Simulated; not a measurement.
# Li2PdO2: reading a single point

```
Pd Li O
1.0
     0.00000    2.83084    0.00000
     3.81282    0.00000    0.00000
     1.90641    1.41542   -4.59718
Pd Li O
1 2 2
Direct
  0.00000 0.50000 0.00000
  0.29300 0.79300 0.41400
  0.70700 0.20700 0.58600
  0.35600 0.35600 0.28800
  0.64400 0.64400 0.71200
```

Single point with PBE, no spin polarisation. Cutoff 420 eV, PAW datasets, 8×8×8 Γ-centred k mesh, fermi-dirac filling (width 0.1 eV).

**Electronic structure.** The gap is 1.66 eV, indirect (the least direct gap found is 2.26 eV). A semilocal functional usually gives too small a gap.
**Charges.** Bader charges in e: Li +0.88, Pd +0.71, O -1.23. In the mean Li gives up most and O takes most.
**Stress.** The pressure is 18.7 GPa (compression positive), so with the atoms held at these fractions the cell would first expand; the forces are large, so a full relaxation may end otherwise. The principal stresses 0.0, 22.2, 33.8 GPa differ, so its shape would change too.
**Formation energy.** -1.26 eV an atom against the elements' usual phases (free molecules for gases, crystals otherwise, with no correction for O₂ or N₂), so it is bound against them; other compounds may still compete. Relaxing would lower it.
**Contacts.** Pd–O at 1.94 Å: least valence density 0.90 e/Å³ and ELF 0.24 there. Li–O at 1.97 Å: least valence density 0.18 e/Å³ and ELF 0.04 there, a closed-shell (ionic or weak) contact. These are pseudo-fields; inside the PAW spheres they differ from the all-electron ones.

Origin: a known structure type with other elements, at an estimated volume, so it need not be a known compound. Caveats: atoms or cell far from equilibrium.

Time and hardware: the run behind this (5 atoms in its input) needed 44 s of wall time on one thread (processor not recorded). The program was a development build.
